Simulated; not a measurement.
**CaHg3: relaxing cell and atoms**

The start is CaHg3, a borrowed structure type, volume estimated. Where does it settle when we relax cell and atoms, and what is it like there?

All numbers below are computed with an electronic-structure code (DFT, r2SCAN, no spin polarisation, plane waves, PAW).

## (1) The cell

Symmetry: Pm-3m, No. 221, cubic system. The conventional cell has a = 4.628 Å, b = 4.628 Å, c = 4.628 Å, α = 90.00°, β = 90.00°, γ = 90.00°. Around Hg (site symmetry 4/mmm) lie 8 Hg at 3.27 Å and 4 Ca at 3.27 Å. Ca (site symmetry m-3m) has 12 Hg at 3.27 Å as nearest neighbours.

The coordinates stand in the input below.

It starts from an earlier solution of the starting cell (checkpoint.read).

## (2) The walk to rest

input.yaml reads:

```yaml
crystal:
  lattice:
    - [4.628047, 0.0, 0.0]
    - [0.0, 4.628047, 0.0]
    - [0.0, 0.0, 4.628047]
  atoms:
    - { symbol: Hg, position: [0.0, 0.5, 0.5] }
    - { symbol: Hg, position: [0.5, 0.0, 0.5] }
    - { symbol: Hg, position: [0.5, 0.5, 0.0] }
    - { symbol: Ca, position: [0.0, 0.0, 0.0] }
  symmetry: { tolerance: 0.0003 }
kpoints:
  mp_grid: { grid: [7, 7, 7], shift: [0, 0, 0] }
magnetization:
  spin_polarized: false
scf:
  occupations: { method: fermi_dirac }
  lower_state_search: "off"
hamiltonian:
  pseudopotentials: { kind: paw }
  xc: r2scan
basis:
  ecutwfc: 500
  fft_grid_basis: typed
relax:
  max_steps: 60
  cell: { p_target: 0.0 }
output:
  forces: true
  stress: true
  eigenvalues: true
  bader: true
  populations: true
  elf: true
  write_potential: true
  volumetric_format: npy
  dos:
    e_range: [-12, 8]
    de: 0.05
    projected: { site_lists: { Ca: [Ca], Hg: [Hg] } }
  write_density: true
checkpoint:
  read: saved_state
```

On the command line:

```bash
$ dft run input.yaml --threads 2 --pin off --max-ram 2560MiB --backend cpu --events-out ev --progress --plain --runs-dir out
```

Output:

```text
Warning: RAYON_NUM_THREADS=2 ignored (pool sized by the plan → 2); use --threads N
Engine: dft, x86_64-unknown-linux-gnu
Pseudopotentials: kind: paw
Pseudopotential: Hg, paw, valence charge 20, recommended cutoff 500 eV (meta_gga), Hg.paw
Pseudopotential: Ca, paw, valence charge 10, recommended cutoff 500 eV (meta_gga), Ca.paw
Functional definition: r2SCAN
  parameter k0 = 0.174
  parameter k1 = 0.065
  parameter a1 = 4.9479
  exchange = r2scan_x(k0 = k0, k1 = k1, a1 = a1)
  correlation = r2scan_c
Crystal: 4 atoms, lattice volume = 99.127 Å³
Basis set: ecut = 500 eV, 2517 PW (Γ), exchange–correlation on 144×144×144 points (64 copies of the dense FFT grid, shifted against one another)
Bands: 42, of which v1, the nominal top of the filled ones, is band 35 counted from 1 (34 counted from 0)
Symmetry: 48 space group operations
Space group: Pm-3m (ITA 221), of the structure as read, at distance tolerance 1.4e-3 Å
k-points: 20 of 343
Non-local potential: Hg, projectors of the file, l = 0: 3, l = 1: 2, l = 2: 2, l = 3: 1
Non-local potential: Ca, projectors of the file, l = 0: 3, l = 1: 2, l = 2: 2
PAW form: soft (Blöchl's): semilocal exchange-correlation on the pseudo side does not see the compensation charge
PAW frozen core: Hg, regenerated for the run's functional (the file was generated under x = pbe(κ = 0.804, μ = 0.2195149727645171), c = pbe(β = 0.06672455060314922))
PAW frozen core: Ca, regenerated for the run's functional (the file was generated under x = pbe(κ = 0.804, μ = 0.2195149727645171), c = pbe(β = 0.06672455060314922))
PAW one-centre angular grid: Hg, 590 points (default); XC on 160 Gauss nodes
PAW one-centre angular grid: Ca, 302 points (default); XC on 160 Gauss nodes
Initial density: read from a saved state, or passed on in memory by an earlier SCF of this step, an earlier step, the calling program or the single point that the run made first
Initial wavefunctions: pseudopotential atomic-orbital guess
Functional: x = r2scan, c = r2scan; τ floored in thin density (d = 2e-4 eV/Å³)
iter 1 solved again at ethr=4.46e-6 eV; its pass at ethr=3.10e-3 eV (dr2=3.12e-3 eV) is discarded
SCF iter   1: F=-43306.803176 eV  HF=-43306.797946 eV  |F-HF|=5.23e-3  |Δ(HF+E_count)|=         —  Δρ=1.61e-3  dr2=2.77e-3  dr2_τ=5.88e-4  ethr=4.46e-6  ⟨swp⟩=2.0  Hψ=5124  notcnv=0
preconditioner: auto → Kerker (q_TF=auto, 2.575 Å⁻¹)  [metal: Δε(μ)=0.040 eV  Ē_g=11.998 eV  σ=0.100 eV  W_gap=0.10  n_scr=26 (ndim 8)  ℏωp=24.7 eV  f_vac=0.000  D(μ)=1.60/eV (n_scr^D=6)]
SCF iter   2: F=-43306.804301 eV  HF=-43306.804040 eV  |F-HF|=2.62e-4  |Δ(HF+E_count)|=   6.09e-3  Δρ=9.23e-4  dr2=1.16e-3  dr2_τ=4.75e-5  ethr=3.96e-6  ⟨swp⟩=2.0  Hψ=1390  notcnv=0
SCF iter   3: F=-43306.804579 eV  HF=-43306.804529 eV  |F-HF|=5.00e-5  |Δ(HF+E_count)|=   4.89e-4  Δρ=3.32e-4  dr2=2.55e-4  dr2_τ=5.63e-6  ethr=1.66e-6  ⟨swp⟩=2.0  Hψ=1302  notcnv=0
SCF iter   4: F=-43306.804649 eV  HF=-43306.804643 eV  |F-HF|=6.48e-6  |Δ(HF+E_count)|=   1.14e-4  Δρ=1.01e-4  dr2=1.94e-5  dr2_τ=8.07e-7  ethr=3.65e-7  ⟨swp⟩=2.0  Hψ=1318  notcnv=0
SCF iter   5: F=-43306.804652 eV  HF=-43306.804651 eV  |F-HF|=6.49e-7  |Δ(HF+E_count)|=   8.58e-6  Δρ=3.04e-5  dr2=1.34e-6  dr2_τ=3.23e-8  ethr=2.78e-8  ⟨swp⟩=2.0  Hψ=1242  notcnv=0
SCF iter   6: F=-43306.804652 eV  HF=-43306.804652 eV  |F-HF|=7.97e-8  |Δ(HF+E_count)|=   8.84e-7  Δρ=1.01e-5  dr2=1.33e-7  dr2_τ=7.50e-9  ethr=1.91e-9  ⟨swp⟩=2.0  Hψ=1296  notcnv=0
SCF iter   7: F=-43306.804652 eV  HF=-43306.804652 eV  |F-HF|=4.82e-9  |Δ(HF+E_count)|=   1.25e-7  Δρ=2.74e-6  dr2=1.31e-8  dr2_τ=6.33e-10  ethr=1.43e-10  ⟨swp⟩=9.2  Hψ=5090  notcnv=0
SCF 1 converged in 7 iterations: F = -43306.804652 eV  dr2 = 1.31e-8
relax step   1: F+E_penalty+E_count = -43306.80465228 eV  Δ(F+E_penalty+E_count) = +0.000e0 eV  max|allowed force component| = 8.559e-29 eV/Å  Δτ_max = 0.0000 Å  P = +0.536 GPa  Ω = 99.127 Å³  (7 SCF iters, dr2 threshold 1.00e-7 eV, accepted)
Crystal: 4 atoms, lattice volume = 100.456 Å³
Initial density: handed on by an earlier stage of this run
Initial wavefunctions: those handed on with the density
iter 1 solved again at ethr=3.61e-6 eV; its pass at ethr=3.10e-3 eV (dr2=2.53e-3 eV) is discarded
SCF iter   1: F=-43306.804358 eV  HF=-43306.783790 eV  |F-HF|=2.06e-2  |Δ(HF+E_count)|=         —  Δρ=1.15e-3  dr2=2.67e-3  dr2_τ=1.72e-2  ethr=3.61e-6  ⟨swp⟩=2.0  Hψ=3731  notcnv=0
preconditioner: auto → Kerker (q_TF=auto, 2.569 Å⁻¹)  [metal: Δε(μ)=0.057 eV  Ē_g=11.972 eV  σ=0.100 eV  W_gap=0.14  n_scr=26 (ndim 8)  ℏωp=24.6 eV  f_vac=0.000  D(μ)=1.61/eV (n_scr^D=6)]
SCF iter   2: F=-43306.805786 eV  HF=-43306.806614 eV  |F-HF|=8.29e-4  |Δ(HF+E_count)|=   2.28e-2  Δρ=5.54e-4  dr2=1.08e-3  dr2_τ=2.50e-5  ethr=3.61e-6  ⟨swp⟩=2.0  Hψ=1506  notcnv=0
SCF iter   3: F=-43306.806084 eV  HF=-43306.806381 eV  |F-HF|=2.97e-4  |Δ(HF+E_count)|=   2.33e-4  Δρ=3.27e-4  dr2=4.27e-4  dr2_τ=8.62e-6  ethr=1.54e-6  ⟨swp⟩=1.9  Hψ=949  notcnv=0
SCF iter   4: F=-43306.806251 eV  HF=-43306.806252 eV  |F-HF|=1.31e-6  |Δ(HF+E_count)|=   1.29e-4  Δρ=9.80e-5  dr2=1.68e-5  dr2_τ=1.25e-6  ethr=6.10e-7  ⟨swp⟩=2.0  Hψ=1345  notcnv=0
SCF iter   5: F=-43306.806264 eV  HF=-43306.806265 eV  |F-HF|=5.91e-7  |Δ(HF+E_count)|=   1.26e-5  Δρ=3.37e-5  dr2=2.58e-6  dr2_τ=5.69e-8  ethr=2.40e-8  ⟨swp⟩=2.0  Hψ=1304  notcnv=0
SCF iter   6: F=-43306.806265 eV  HF=-43306.806265 eV  |F-HF|=1.04e-8  |Δ(HF+E_count)|=   9.37e-8  Δρ=7.89e-6  dr2=1.05e-7  dr2_τ=4.70e-9  ethr=5.71e-10  ⟨swp⟩=8.4  Hψ=5866  notcnv=0
SCF 2 converged in 6 iterations: F = -43306.806265 eV  dr2 = 1.05e-7
relax step   2: F+E_penalty+E_count = -43306.80626509 eV  Δ(F+E_penalty+E_count) = -1.613e-3 eV  max|allowed force component| = 1.032e-29 eV/Å  Δτ_max = 0.0000 Å  P = -0.029 GPa  Ω = 100.456 Å³  energy of the carried Pulay correction = -4.565e-4 eV  (6 SCF iters, dr2 threshold 4.00e-7 eV, accepted)
Initial wavefunctions: pseudopotential atomic-orbital guess (no wavefunctions were taken with the density)
iter 1 solved again at ethr=6.13e-8 eV; its pass at ethr=3.10e-3 eV (dr2=4.29e-5 eV) is discarded
SCF iter   1: F=-43306.806740 eV  HF=-43306.806441 eV  |F-HF|=2.99e-4  |Δ(HF+E_count)|=         —  Δρ=1.57e-4  dr2=6.78e-7  dr2_τ=1.50e-6  ethr=6.13e-8  ⟨swp⟩=3.0  Hψ=5863  notcnv=0
preconditioner: auto → Kerker (q_TF=auto, 2.569 Å⁻¹)  [metal: Δε(μ)=0.062 eV  Ē_g=11.949 eV  σ=0.100 eV  W_gap=0.15  n_scr=26 (ndim 8)  ℏωp=24.6 eV  f_vac=0.000  D(μ)=1.60/eV (n_scr^D=6)]
SCF iter   2: F=-43306.806755 eV  HF=-43306.806669 eV  |F-HF|=8.58e-5  |Δ(HF+E_count)|=   2.28e-4  Δρ=7.97e-5  dr2=2.12e-7  dr2_τ=2.96e-6  ethr=9.68e-10  ⟨swp⟩=2.0  Hψ=1323  notcnv=0
SCF iter   3: F=-43306.806755 eV  HF=-43306.806755 eV  |F-HF|=1.17e-8  |Δ(HF+E_count)|=   8.60e-5  Δρ=3.17e-6  dr2=1.83e-8  dr2_τ=1.01e-9  ethr=3.03e-10  ⟨swp⟩=2.0  Hψ=1323  notcnv=0
SCF iter   4: F=-43306.806755 eV  HF=-43306.806755 eV  |F-HF|=8.52e-9  |Δ(HF+E_count)|=   7.44e-9  Δρ=1.22e-6  dr2=1.88e-9  dr2_τ=5.73e-10  ethr=2.62e-11  ⟨swp⟩=2.0  Hψ=1322  notcnv=0
SCF iter   5: F=-43306.806755 eV  HF=-43306.806755 eV  |F-HF|=1.31e-10  |Δ(HF+E_count)|=   9.26e-9  Δρ=3.81e-7  dr2=2.57e-10  dr2_τ=2.32e-11  ethr=2.69e-12  ⟨swp⟩=2.0  Hψ=1323  notcnv=0
SCF iter   6: F=-43306.806755 eV  HF=-43306.806755 eV  |F-HF|=2.18e-11  |Δ(HF+E_count)|=  2.18e-10  Δρ=1.73e-7  dr2=3.00e-11  dr2_τ=4.23e-12  ethr=1.00e-12  ⟨swp⟩=6.8  Hψ=3888  notcnv=0
SCF 3 converged in 6 iterations: F = -43306.806755 eV  dr2 = 3.00e-11
relax step   3: F+E_penalty+E_count = -43306.80675516 eV  Δ(F+E_penalty+E_count) = -4.901e-4 eV  max|allowed force component| = 1.141e-29 eV/Å  Δτ_max = 0.0000 Å  P = -0.026 GPa  Ω = 100.456 Å³  stress off target by 2.56e-2 GPa  SCF on the basis re-selected at this cell (its energy is not comparable with the rows above)  (6 SCF iters)
basis re-selected at this cell: Δ(F+E_penalty+E_count) = -4.901e-4 eV, ΔP = +0.003 GPa vs the last step (what re-selecting the basis moved, of the pressure what is left beyond the Pulay correction that the steps carried, after the strain that the cell walked since its last selection, with what the two solves' SCF thresholds leave and, on support functions, any second-order correction that the steps lacked; it is no measure of the basis error at this ecutwfc). This SCF's stress stands 2.56e-2 GPa from its target on what of the cell is left free (relax.cell.stress_tol is 5.00e-2 GPa) and its largest allowed force component is 1.14e-29 eV/Å (relax.f_tol is 1.00e-2 eV/Å): within both
SCF converged after 6 iterations
Free energy (F): -43306.806755 eV
Harris-Foulkes:  -43306.806755 eV  (|F-HF|=2.18e-11)
Internal energy: -43306.754697 eV  (E = F + TS)
E sigma→0 (E₀):  -43306.780726 eV
Entropy (-TS):   -0.052058 eV (-13.015 meV/atom)
Fermi energy:    13.006418 eV
--- Per-component energies (eV) ---
  E_band       = -1460.459530
  E_kinetic    = 2091.976168
  E_local      = -8960.416069  (includes V_loc(G=0)·N_el)
  E_nonlocal   = 281.540466
  E_hartree    = 3782.432888
  E_xc         = -763.251525
  E_vxc        = -1067.121316  (∫ρ·V_xc dr)
  E_paw        = -30777.671500  (= ΣΔE_a)
  E_vpaw       = -1444.183560  (= ΣTr[D̂ρ^β])
  E_aug_tail   = 0.001174  (compensation charges beyond the density's cutoff)
  E_vtau       = 72.877751  (kinetic-family band-sum trace: ∫τ·v_τ [+ j·A + Jᵃ·Aᵃ] dr)
  E_ewald      = -8960.698851
  E_core_change = -0.667448  (= ΣΔE_core)
  E_smearing   = -0.052058  (= −TS)
  E_closure    = 0.000000  (closes the sum)
  Σ components = -43306.806755   (vs F -43306.806755, Δ=0.00e0)
--- Forces (eV/Å), atoms counted from 1 ---
  atom   1  Hg    -0.00000000    -0.00000000     0.00000000
  atom   2  Hg     0.00000000    -0.00000000     0.00000000
  atom   3  Hg    -0.00000000    -0.00000000    -0.00000000
  atom   4  Ca    -0.00000000    -0.00000000    -0.00000000
  max |Σ_I F_I| component: 3.01e-29 eV/Å
--- Stress (GPa, compression-positive) ---
       -0.025570      -0.000000       0.000000
       -0.000000      -0.025570       0.000000
        0.000000       0.000000      -0.025570
  P = ⅓ Tr σ = -0.0256 GPa (-0.256 kbar)
--- Band table (eV; the first three rows and the last of 20) ---
  k-point 0: bands = ["-104.6966", "-104.6957", "-104.6957", "-52.5290", "-52.5290", "-52.5290", "-52.5250", "-52.5250", "-52.5250", "-52.4712", "-52.4712", "-52.4712", "-30.5455", "-10.6775", "-10.6775", "-10.6775", "4.1541", "4.6381", "4.6465", "4.6465", "4.6465", "4.7568", "4.7568", "5.5152", "5.5152", "5.5152", "5.9542", "5.9542", "6.1960", "6.3974", "6.3974", "6.3974", "11.7574", "11.7574", "13.0148", "13.0148", "13.0148", "16.7541", "16.7541", "16.7541", "17.4114", "17.4114"]
  k-point 1: bands = ["-104.6965", "-104.6958", "-104.6957", "-52.5287", "-52.5287", "-52.5287", "-52.5251", "-52.5251", "-52.5250", "-52.4715", "-52.4714", "-52.4714", "-30.5454", "-10.6811", "-10.6777", "-10.6777", "4.3096", "4.6693", "4.7020", "4.7051", "4.7051", "4.7915", "4.8287", "5.4901", "5.5196", "5.5196", "5.9069", "5.9552", "6.1481", "6.2831", "6.2831", "6.3975", "10.4517", "11.8281", "13.1556", "13.1556", "14.1074", "16.4646", "16.5800", "16.5800", "16.7378", "17.5262"]
  k-point 2: bands = ["-104.6964", "-104.6959", "-104.6957", "-52.5280", "-52.5280", "-52.5280", "-52.5255", "-52.5255", "-52.5251", "-52.4723", "-52.4717", "-52.4717", "-30.5452", "-10.6893", "-10.6781", "-10.6781", "4.6563", "4.7263", "4.7972", "4.8733", "4.8733", "5.0203", "5.0515", "5.4277", "5.5240", "5.5240", "5.7973", "5.9394", "6.0023", "6.0023", "6.0294", "6.3977", "8.7656", "12.0366", "13.4494", "13.4494", "15.1734", "15.1780", "16.4261", "16.4261", "16.7017", "17.6508"]
  k-point 19: bands = ["-104.6960", "-104.6960", "-104.6960", "-52.5341", "-52.5340", "-52.5340", "-52.5184", "-52.5184", "-52.5183", "-52.4882", "-52.4654", "-52.4654", "-30.5443", "-10.6889", "-10.6882", "-10.6882", "4.6529", "4.7127", "4.7127", "4.7180", "5.1522", "5.1522", "5.2046", "5.5635", "5.6288", "5.6288", "5.6550", "5.6550", "6.1731", "6.1731", "6.2550", "8.8949", "9.7368", "9.7368", "11.5166", "11.9885", "11.9885", "12.4497", "16.9835", "16.9835", "17.6320", "17.7747"]
--- Relaxed structure (2 steps of the walk, 2 accepted, 1 SCFs on fresh bases) ---
  F+E_penalty+E_count = -43306.80675516 eV   max|allowed force component| = 1.141e-29 eV/Å   (the final SCF, on the basis selected at the relaxed cell)
  cell:  # Å, volume = 100.4562 Å³
    - [4.648637081020685, -6.419766481290786e-35, 1.6049416203226964e-34]
    - [-6.419766481290786e-35, 4.648637081020685, 3.209883240645393e-35]
    - [-9.62964972193618e-35, 3.209883240645393e-35, 4.648637081020685]
  atoms:
    - { symbol: Hg, position: [-2.2757827185782022e-36, 0.5, 0.5] }
    - { symbol: Hg, position: [0.5, 1.0837060564658154e-37, 0.5] }
    - { symbol: Hg, position: [0.5, 0.5, 4.876677254096099e-37] }
    - { symbol: Ca, position: [-2.2757827185782032e-36, -7.585942395260676e-37, -8.127795423493582e-37] }
--- Löwdin populations: 4 sites ---
  site symbol       q [e]
     0     Hg     19.7328
     1     Hg     19.7328
     2     Hg     19.7328
     3     Ca      9.0555
  spilling = 0.024942 (of n_electrons = 70.000000)
--- Bader charges: 4 sites ---
  site symbol  charge [e]  shift [e]
     0     Hg     -0.4729     0.0000
     1     Hg     -0.4729     0.0000
     2     Hg     -0.4729     0.0000
     3     Ca      1.4188     0.0000
  estimated error of the sums over rays = 9.4e-5 e
```

It took 21 s on 2 threads of AMD EPYC 7R43 (Zen 3), shared host; peak memory 0.68 GiB.

The steps of the relaxation:

```tsv
step	energy from step 1 (eV/cell)	largest force component (eV/Å)	pressure (GPa)	volume (Å³)
1	0.0000	0.0000	0.54	99.13
2	-0.0016	0.0000	-0.03	100.46
3	-0.0021	0.0000	-0.03	100.46
```

Step 1 is the start. Step 3 repeats the geometry before on a plane-wave basis chosen anew for that cell, so the energy can jump there without any move; the table keeps such jumps.

| input's cell | before | after | change |
| --- | --- | --- | --- |
| a (Å) | 4.628 | 4.649 | +0.4 % |
| b (Å) | 4.628 | 4.649 | +0.4 % |
| c (Å) | 4.628 | 4.649 | +0.4 % |
| volume (Å³/atom) | 24.78 | 25.11 | +1.3 % |

## (3) Density of states

Counts of states in windows (eV from the Fermi level; tetrahedra), total and projected:

```tsv
from	to	total	Hg s	Hg d
-8.0	-7.0	20.93	0.55	20.15
-7.0	-6.0	4.04	0.57	3.39
-6.0	-5.0	0.68	0.49	0.11
-5.0	-4.0	1.16	0.82	0.15
-4.0	-3.0	1.44	1.11	0.15
-3.0	-2.0	0.92	0.72	0.05
-2.0	-1.0	0.86	0.33	0.02
-1.0	0.0	1.38	0.13	0.02
0.0	1.0	2.35	0.11	0.02
1.0	2.0	2.02	0.13	0.01
2.0	3.0	1.95	0.13	0.01
```

## (4) Charges

Gathered by element (positive charge: electrons given up): Löwdin charges also hold the electrons that the projection spills.

```tsv
element	atoms	Bader charge (e)	Bader volume (Å³)	Löwdin charge (e)
Hg	3	-0.47	28.7	+0.27
Ca	1	+1.42	14.4	+0.95
```

The Löwdin projection spills 2.5 % of the electrons and depends on the orbitals chosen; where it disagrees with Bader's partition, neither is an observable.

## (5) Fields in real space

Maps in the plane spanned by b and c at height 0.000 along a (axes of the input's cell), one cell: b runs left to right (14 points from zero), c bottom to top (14 points), 90° apart. These are the smooth PAW fields, not the true ones near the nuclei.

Valence density. Ten steps from '0' (0.06 e/Å³) to '9' (17.50 e/Å³), finer at the low end (step k begins (100^(k/10) - 1)/99 of the way up):
```
76410000000146
54200000000024
21000011100001
00001233321000
00002467642000
00013689863100
00013799973100
00013689863100
00002467642000
00001233321000
21000011100001
54200000000024
76410000000146
77520000000257
```

ELF. Ten even steps from '0' (0.04) to '9' (0.86):
```
99920011100299
99600222220069
42002333332002
00023333333200
00233455543320
11233567653321
11233579753321
11233567653321
00233455543320
00023333333200
42002333332002
99600222220069
99920011100299
89940011100499
```

Atoms within 0.2 Å of the plane, in fractions of b and c: Hg at (0.50, 0.50), Ca at (1.00, 1.00).

Along short contacts, where the density is least:

```tsv
contact	length (Å)	minimum at (fraction)	density (e/Å³)	ELF
Hg1–Ca4	3.287	0.57	0.088	0.05
```

```
fraction  Hg1–Ca4
     0.2     4.67
     0.3    0.842
     0.4     0.24
     0.5     0.11
     0.6   0.0969
     0.7    0.379
     0.8     2.17
```

(Smooth valence density in e/Å³ at fractions of each contact.)

## (6) What came out

| quantity | value |
| --- | --- |
| moves | 1 |
| energy gained | 0.4 meV/atom |
| largest move | 0.00 Å |
| space group (0.01 Å), before / after | Pm-3m / Pm-3m |
| cell | a = 4.649 Å, b = 4.649 Å, c = 4.649 Å, α = 90.00°, β = 90.00°, γ = 90.00° |
| volume | 25.11 Å³/atom (+1.3 %) |
| pressure at the end | -0.03 GPa |
| formation energy (elements from separate runs) | -0.41 eV/atom |
| character | metal |
| density of states, mean within 0.25 eV of the Fermi level | 1.7 per eV per cell |
| Bader charges | Hg -0.47, Ca +1.42 e |

In words: The volume grew by 1.3 %, and the atoms end where they began within the cell. The run held to 48 symmetry operations, so a lower structure without them is not ruled out. Bands cross the Fermi level: a metal; within 0.25 eV of the Fermi level the density of states averages 1.7 per eV per cell. By Bader's partition Ca gives up most (+1.42 e) and Hg takes most (-0.47 e). Against the elements' reference phases (alpha-Hg (rhombohedral), Ca fcc; separate runs with the same functional) the formation energy is -0.41 eV per atom, which says nothing yet of rival compounds.
